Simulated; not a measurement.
**Notes on AgTeAs**

```xyz
9
Lattice="7.5146 -0.0085 -0.0004 -3.7647 6.5171 -0.0054 -0.0003 -0.0039 4.4492" Properties=species:S:1:pos:R:3 pbc="T T T"
Ag    1.8345    0.0472    4.4080
Ag    2.9722    4.7317    0.4134
Ag   -0.6555    1.5183    4.4223
Te    0.8149    6.3936    1.9980
Te    1.7402    2.9656    2.0855
Te    5.1224    3.6572    1.9392
As    0.1960    4.9573    4.4334
As    3.9199    1.8771    4.3584
As    3.7558    6.4176    2.1567
```

Level: r2SCAN, no spin polarisation; 500 eV; 3×3×4 (shifted by 0.5, 0, 0.5 steps) mesh; fermi-dirac occupations (width 0.1 eV); the program, fixed geometry.

**Stress.** The pressure is 1.0 GPa (compression positive), so with the atoms held at these fractions the cell would first expand; the forces are large, so a full relaxation may end otherwise. The principal stresses -0.4, 0.4, 3.0 GPa differ, so its shape would change too.
**Contacts.** Te–As at 2.55 Å: least valence density 0.54 e/Å³ and ELF 0.67 there. Ag–As at 2.55 Å: least valence density 0.41 e/Å³ and ELF 0.31 there. Ag–Te at 2.73 Å: least valence density 0.37 e/Å³ and ELF 0.29 there. These are pseudo-fields; inside the PAW spheres they differ from the all-electron ones.
**Charges.** Bader charges in e: Ag +0.19, Te -0.19 to +0.10, As -0.19 to -0.07. In the mean Ag gives up most and As takes most.
**Electronic structure.** It is a metal, with about 5.4 states/eV a cell as the mean within 0.25 eV of the Fermi level, mostly Te p (45 %) and As p (37 %).
**Forces.** The largest is on Te5: 1.64 eV/Å, components (-0.92, -1.27, 0.47). It makes 159° with the line to a nearest neighbour, Ag2 at 2.73 Å, pointing away from it.

Origin: a known structure type with other elements, at an estimated volume, so it need not be a known compound. Caveats: many states at the Fermi level without spin polarisation, so a magnetic state may lie lower; the k mesh is coarse if the cell is a metal; atoms or cell far from equilibrium.

Timing: the run behind this (9 atoms in its input) took 3.3 min on one thread (processor not recorded). The program was a development build.
